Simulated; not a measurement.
YbAg: a bulk modulus from differences

It was reached by relaxing an invented guess, and it needn't be the stable form of this composition.

Computed with an electronic-structure code, DFT PBE, scalar-relativistic, plane waves, PAW. Settings of the last relaxation (2-atom cell): 420 eV, 16×16×16 k points, Gaussian smearing of 0.10 eV, no spin polarisation.

```cif
data_structure
_symmetry_space_group_name_H-M 'P 1'
_symmetry_Int_Tables_number 1
_cell_length_a 4.3238
_cell_length_b 4.3238
_cell_length_c 4.3238
_cell_angle_alpha 60.000
_cell_angle_beta 60.000
_cell_angle_gamma 60.000
_cell_volume 57.16
loop_
_atom_site_label
_atom_site_type_symbol
_atom_site_fract_x
_atom_site_fract_y
_atom_site_fract_z
_atom_site_occupancy
Yb1 Yb 0.50000 0.50000 0.50000 1
Ag1 Ag 0.00000 0.00000 0.00000 1
```

The cell was set to several volumes, with shape and atoms relaxed at each where symmetry leaves them free. Pressure is positive in compression, and energies count from the lowest row. No row has a gap on its mesh.

```
row  V (Å³/atom)  P (GPa)  ΔE (meV/atom)
  1       25.149     6.09           57.6
  2       26.007        ?              ?
  3       26.864     2.53           12.7
  4       27.721     1.15            3.0
  5       28.579     0.00            0.0
  6       29.436    -0.98            2.7
  7       30.293    -1.80           10.2
  8       31.437    -2.69           26.4
```

Task: Find B = −V·ΔP/ΔV from rows 4 and 6 and from rows 1 and 3, and from the two its slope B′ and its value B0 at zero pressure.

Result: Rows 4 and 6 give −(27.721 + 29.436)/2 × (-0.98 − (1.15))/(29.436 − 27.721) = 35.5 GPa at a mean pressure of 0.08 GPa. Rows 1 and 3 give −(25.149 + 26.864)/2 × (2.53 − (6.09))/(26.864 − 25.149) = 54.0 GPa at a mean pressure of 4.31 GPa. So B′ = (54.0 − 35.5)/(4.31 − (0.08)) = 4.37 and B0 = 35.5 − 4.37 × (0.08) = 35.2 GPa. A third-order Birch–Murnaghan fit to all the energies gives B0 = 35.3 GPa and B′ = 4.7.

Task: Estimate the pressure and energy of row 2.

Result: From row 5, V0 = 28.579 × (1 + (0.00)/35.2) = 28.579 Å³/atom. Murnaghan's form P = (B0/B′)·[(V0/V)^B′ − 1] gives (35.2/4.37) × [(28.579/26.007)^4.37 − 1] = 4.11 GPa; the computed pressure is 4.15 GPa, so the estimate is off by -0.04 GPa. The work of compression from row 3, with the mean of the two pressures, gives ΔE = 12.7 + (4.11 + 2.53)/2 × (26.864 − 26.007)/160.2 × 1000 = 30.5 meV/atom (1 eV/Å³ = 160.2 GPa); the computed value is 30.4 meV/atom.

The 4f shell of Yb is treated without a Hubbard U. Trial moments died out on the coarse mesh, so the last step has no spin; another magnetic start might hold. All volumes keep the k mesh of the relaxed cell. A structure relaxed within its symmetry needn't be a true minimum.

Wall time of the runs with 2 atoms in the input, where recorded: PBE single point (9 runs), 1.2 to 11 s each; PBE cell relaxation, 32 s. They ran on one thread of Arm Neoverse V2. Launch command: `dft run input.yaml --threads 1 --pin off --max-ram 2048MiB --backend cpu --events-out ev --progress --plain --runs-dir out`. This isn't a like-for-like benchmark. The hosts were shared with other jobs. The program was a development build.
